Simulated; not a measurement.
Calculated 33S NMR of the central transition for K3VS4

Cell: a computed structure from the Materials Project (it need not be an observed phase), ions relaxed with PBE at fixed cell.

Space group Pnma (No. 62); a = 9.1511, b = 10.5830, c = 9.2085 Å.

```
site  Wyckoff  site symmetry       x       y       z
  K1       8d              1  0.0531  0.9550  0.2077
  K2       4c            .m.  0.1381  0.2500  0.4167
   V       4c            .m.  0.7833  0.7500  0.0144
 S17       8d              1  0.3317  0.0819  0.0510
 S18       4c            .m.  0.1975  0.2500  0.7520
 S22       4c            .m.  0.9997  0.2500  0.0798
```

One atom of each set is listed.

All values are calculated (DFT, r2SCAN, plane waves and PAW, scalar-relativistic, 500 eV cutoff, Γ-centred 3×3×3 k-points, Fermi–Dirac smearing 0.02 eV), not measured.

33S has I = 3/2 and Q = -69.40 mb (Pyykkö 2018); at 7.05 T its Larmor frequency is ν₀ = 23.1 MHz. Only the quadrupole interaction is simulated: positions count from each site's isotropic chemical shift, and J coupling is left out, as are shift anisotropy and dipolar coupling, which fast spinning averages.

Simulated pattern of one S site (fast magic-angle spinning, Gaussian broadening 2 kHz):

```
offset (kHz)  height
      -41.80       0
      -40.46       2
      -39.12       7
      -37.77       9
      -36.43       9
      -35.09       9
      -33.74      10
      -32.40      10
      -31.05      11
      -29.71      18
      -28.37      34
      -27.02      43
      -25.68      49
      -24.33      61
      -22.99      88
      -21.65      94
      -20.30      78
      -18.96      70
      -17.61      67
      -16.27      66
      -14.93      68
      -13.58      71
      -12.24      80
      -10.90      97
       -9.55     100
       -8.21      81
       -6.86      68
       -5.52      61
       -4.18      54
       -2.83      35
       -1.49       8
       -0.14       0
```

**Question.** Which |C_Q| and η does the pattern imply?

**Answer.** The pattern spans 37.5 kHz before broadening and its centre of gravity is at -16.3 kHz, which fixes P_Q; the places of the horns and steps fix η. That gives P_Q = 3.87 MHz, |C_Q| = 3.80 MHz and η = 0.34, the values that the calculation gives site S18 (1 V at 2.16 Å; also 5 K at 3.14–3.18 Å). The other sites have |C_Q| = 2.30, 2.37 MHz. The sign of C_Q can't be read from the pattern.

At S18 V_zz points along its bond to V (within 2°).

Hardware: 4 threads of Intel Xeon Platinum 8375C CPU @ 2.90GHz (Ice Lake) (x86_64; 16 cores open to the job, memory cap 10.0 GiB, no GPU), a shared host with a load of 0.6 a core. Wall time 64 s, CPU time 3.7 min, peak memory 5.5 GiB.
